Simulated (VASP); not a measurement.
# ZnSe (R3m) in VASP: further runs

Runs on ZnSe. Level: PBEsol. Tasks: single point, relaxation of the atoms.

Program: VASP 6.6.1. These are calculated values, not measurements. Logs are shortened: lines on timing, memory, paths and dates and some standing lists are left out, and cuts for length are marked.

## 1. The crystal as given

Symmetry: R3m, No. 160, trigonal system. Conventional cell: a = 3.964 Å, b = 3.964 Å, c = 9.952 Å, α = 90.00°, β = 90.00°, γ = 120.00°. Zn (site symmetry 3m) is surrounded by 4 Se at 2.44 to 2.46 Å. Around Se (site symmetry 3m) lie 4 Zn at 2.44 to 2.46 Å.

The cell was built by a generator and isn't the measured one.

## 2. Single point, PBEsol

INCAR

```
SYSTEM = ZnSe
PREC     = Accurate       ! precision mode
ENCUT    = 520            ! plane-wave cutoff, eV
EDIFF    = 1E-7           ! SCF threshold, eV
ISMEAR   = 0              ! smearing method
SIGMA    = 0.01           ! smearing width, eV
LREAL    = .False.        ! projectors in reciprocal space
LASPH    = .True.         ! aspherical terms in the spheres
NELM     = 100            ! most SCF steps
ALGO     = Normal         ! electronic algorithm
ISIF     = 2              ! what is computed and relaxed
LWAVE    = .False.        ! write WAVECAR
LCHARG   = .False.        ! write CHGCAR
GGA      = PS             ! functional
NBANDS   = 16             ! bands
```

KPOINTS

```
regular mesh
0
Gamma
  9 9 9
  0 0 0
```

POSCAR

```
ZnSe
1.0
    0.0464879876      2.8496861263      2.8496861263
    2.8496861263      0.0464879876      2.8496861263
    2.8496861263      2.8496861263      0.0464879876
Zn Se
1 1
Direct
    0.0013770166      0.0013770166      0.0013770166
    0.2486229834      0.2486229834      0.2486229834
```

Potentials or basis: VASP PAW PBE potentials, release 64 (Zn, Se).

The run is started by

```sh
cat potpaw_PBE.64/Zn/POTCAR potpaw_PBE.64/Se/POTCAR > POTCAR
mpirun -np 1 vasp_std > vasp.out
```

OUTCAR:

```text
SYSTEM = ZnSe
   PREC = Accurate
   ENCUT = 520
   EDIFF = 1E-7
   ISMEAR = 0
   LREAL = .False.
   LASPH = .True.
   NELM = 100
   ISIF = 2
   GGA = PS

 ion  position               nearest neighbor table
   1  0.001  0.001  0.001-   2 2.44   2 2.44   2 2.44   2 2.46
   2  0.249  0.249  0.249-   1 2.44   1 2.44   1 2.44   1 2.46

  LATTYP: Found a trigonal (rhomboedric) cell.
 ALAT       =     4.0303328857
 COS(alpha) =     0.5162446781

  Lattice vectors:

 A1 = (   0.0464879876,   2.8496861263,   2.8496861263)
 A2 = (   2.8496861263,   0.0464879876,   2.8496861263)
 A3 = (   2.8496861263,   2.8496861263,   0.0464879876)

Analysis of symmetry for initial positions (statically):
=====================================================================
 Subroutine PRICEL returns:
 Original cell was already a primitive cell.

 Routine SETGRP: Setting up the symmetry group for a
 trigonal (rhombohedral) supercell.

 Subroutine GETGRP returns: Found  6 space group operations
 (whereof  6 operations were pure point group operations)
 out of a pool of 12 trial point group operations.

The static configuration has the point symmetry C_3v.

Analysis of symmetry for dynamics (positions and initial velocities):
=====================================================================
 Subroutine PRICEL returns:
 Original cell was already a primitive cell.

 Routine SETGRP: Setting up the symmetry group for a
 trigonal (rhombohedral) supercell.

 Subroutine GETGRP returns: Found  6 space group operations
 (whereof  6 operations were pure point group operations)
 out of a pool of 12 trial point group operations.

The dynamic configuration has the point symmetry C_3v.

 Subroutine INISYM returns: Found  6 space group operations
 (whereof  6 operations are pure point group operations),
 and found     1 'primitive' translations

----------------------------------------------------------------------------------------

                                     Primitive cell

  volume of cell :      45.1505

  direct lattice vectors                    reciprocal lattice vectors
     0.046487988  2.849686126  2.849686126    -0.179810817  0.176924580  0.176924580
     2.849686126  0.046487988  2.849686126     0.176924580 -0.179810817  0.176924580
     2.849686126  2.849686126  0.046487988     0.176924580  0.176924580 -0.179810817

  length of vectors
     4.030332886  4.030332886  4.030332886     0.308117744  0.308117744  0.308117744

  position of ions in fractional coordinates (direct lattice)
     0.001377017  0.001377017  0.001377017
     0.248622983  0.248622983  0.248622983

  ion indices of the primitive-cell ions
[... 79 lines left out ...]
   IBRION =     -1    ionic relax: 0-MD 1-quasi-New 2-CG
   NFREE  =      0    steps in history (QN), initial steepest desc. (CG)
   ISIF   =      2    stress and relaxation
   ISYM   =      2    0-nonsym 1-usesym 2-fastsym
   POTIM  = 0.5000    time-step for ionic-motion
   TEBEG  =    0.0;   TEEND  =   0.0 temperature during run
   PSTRESS=    0.0 pullay stress
   NELECT =      18.0000    total number of electrons
   NUPDOWN=      -1.0000    fix difference up-down
   EMIN   =  10.00;   EMAX   =-10.00  energy-range for DOS
   EFERMI =   0.00;   METHOD = LEGACY
   ISMEAR =     0;   SIGMA  =   0.01  broadening in eV -4-tet -1-fermi 0-gaus
   EFERMI_NEDOS =   21; number of points for ismear=-14 and -15
   IALGO  =     38    algorithm
   IMIX   =      4    mixing-type and parameters
     AMIX     =   0.40;   BMIX     =  1.00
     AMIX_MAG =   1.60;   BMIX_MAG =  1.00
  volume/ion in A,a.u.               =      22.58       152.35
  Fermi-wavevector in a.u.,A,eV,Ry     =   1.204883  2.276898 19.752155  1.451742
  Thomas-Fermi vector in A             =   2.340595
   LORBIT       =      0    0 simple, 1 ext, 2 COOP (PROOUT), +10 PAW based schemes
   GGA     = PS    functional components
   LHFCALC =     F    Hartree Fock is set to
   AEXX    =    0.0000 exact exchange contribution
   IVDW    =     0    specifies the selected vdW correction
   LEPSILON=     F    determine dielectric tensor
   LRPA    =     F    only Hartree local field effects (RPA)
 non-spin polarized calculation
 Gauss-broadening in eV      SIGMA  =   0.01
  energy-cutoff  :      520.00
  volume of cell :       45.15
 maximum number of plane-waves:      1249
 NGX is ok and might be reduce to    30
   NGX = 15   NGY = 15   NGZ = 15

 number of electron      17.9999996 magnetization

 Free energy of the ion-electron system (eV)
  ---------------------------------------------------
  ext. energy  EPLUGINS =         0.00000000
  ---------------------------------------------------
  free energy    TOTEN  =        -6.76900314 eV

  energy without entropy =       -6.76900314  energy(sigma->0) =       -6.76900314

 E-fermi :   1.6931     XC(G=0):  -9.5633

 val. band max:        1.6071042410   @ k =   0.0000   0.0000   0.0000
 cond. band min:       2.7501105695   @ k =   0.0000   0.0000   0.0000
 fundamental gap:      1.1430063285
 Fermi energy:         1.6930802482

 k-point     1 :       0.0000    0.0000    0.0000
  band No.  band energies     occupation
      1     -11.7800      2.00000
      2      -5.0359      2.00000
      3      -5.0241      2.00000
      4      -5.0241      2.00000
      5      -4.6499      2.00000
      6      -4.6499      2.00000
[... 433 lines left out ...]
      3      -4.7825      2.00000
      4      -4.7763      2.00000
      5      -4.6012      2.00000
      6      -4.5144      2.00000
[... 8 lines left out ...]
     15      15.3404      0.00000
     16      16.2283      0.00000

 [... further k-points ...]

------------------------ aborting loop because EDIFF is reached ----------------------------------------

  FORCE on cell =-STRESS in cart. coord.  units (eV):
  Direction    XX          YY          ZZ          XY          YZ          ZX
  --------------------------------------------------------------------------------------
  -------------------------------------------------------------------------------------
  Total       -0.1084851     -0.1084851     -0.1084851     -0.1850323     -0.1850323     -0.1850323
  in kB       -3.8496212     -3.8496212     -3.8496212     -6.5659176     -6.5659176     -6.5659176
  external PRESSURE =      -3.8496212 kB  Pullay stress =       0.0000000 kB

 VOLUME and BASIS-vectors are now :
 -----------------------------------------------------------------------------
  energy-cutoff  :      520.00
  volume of cell :       45.15
      direct lattice vectors                 reciprocal lattice vectors
     0.046487988  2.849686126  2.849686126    -0.179810817  0.176924580  0.176924580
     2.849686126  0.046487988  2.849686126     0.176924580 -0.179810817  0.176924580
     2.849686126  2.849686126  0.046487988     0.176924580  0.176924580 -0.179810817

 POSITION                                       TOTAL-FORCE (eV/Angst)
 -----------------------------------------------------------------------------------
      0.00791      0.00791      0.00791        -0.000823     -0.000823     -0.000823
      1.42855      1.42855      1.42855         0.000823      0.000823      0.000823
 -----------------------------------------------------------------------------------
    total drift:                               -0.000789     -0.000789     -0.000789

  FREE ENERGIE OF THE ION-ELECTRON SYSTEM (eV)
  ---------------------------------------------------
  free  energy   TOTEN  =        -6.7690031441 eV

  energy  without entropy=       -6.7690031441  energy(sigma->0) =       -6.76900314
```

OSZICAR:

```text
N       E                     dE             d eps       ncg     rms          rms(c)
DAV:   1     0.861595658255E+02    0.86160E+02   -0.88305E+03  2720   0.129E+03
DAV:   2    -0.168719251438E+01   -0.87847E+02   -0.82550E+02  3040   0.251E+02
DAV:   3    -0.703183003750E+01   -0.53446E+01   -0.53228E+01  3344   0.607E+01
DAV:   4    -0.707402278962E+01   -0.42193E-01   -0.42188E-01  3288   0.575E+00
DAV:   5    -0.707421637075E+01   -0.19358E-03   -0.19358E-03  3480   0.356E-01    0.473E+00
DAV:   6    -0.679103618118E+01    0.28318E+00   -0.62698E-01  3648   0.273E+01    0.368E+00
DAV:   7    -0.677178257197E+01    0.19254E-01   -0.16591E-01  3216   0.382E+00    0.160E+00
DAV:   8    -0.676915553406E+01    0.26270E-02   -0.39944E-03  3640   0.663E-01    0.424E-01
DAV:   9    -0.676895718738E+01    0.19835E-03   -0.83784E-04  3208   0.299E-01    0.646E-02
DAV:  10    -0.676901464746E+01   -0.57460E-04   -0.20578E-04  3440   0.171E-01    0.221E-02
DAV:  11    -0.676900268204E+01    0.11965E-04   -0.36775E-05  3736   0.843E-02    0.369E-03
DAV:  12    -0.676900305009E+01   -0.36804E-06   -0.56334E-06  3392   0.160E-02    0.217E-03
DAV:  13    -0.676900315035E+01   -0.10026E-06   -0.18338E-07  3520   0.315E-03    0.777E-04
DAV:  14    -0.676900314412E+01    0.62225E-08   -0.14393E-08  2336   0.851E-04
   1 F= -.67690031E+01 E0= -.67690031E+01  d E =-.122242E-36
```

Run time: 34 s. Hardware: 1 thread of Intel Xeon 6975P-C (Granite Rapids), shared host; peak memory 0.2 GiB.

What came out:

* Free energy: -6.7690 eV
* Pressure: -0.4 GPa
* Band gap on the k mesh: 1.14 eV, direct

Caveat: the PAW data sets were made with another functional, which shifts forces and pressure a little. PBEsol gaps usually lie below the measured ones, often by a third to a half.

(Continued in part 2 of 2.)
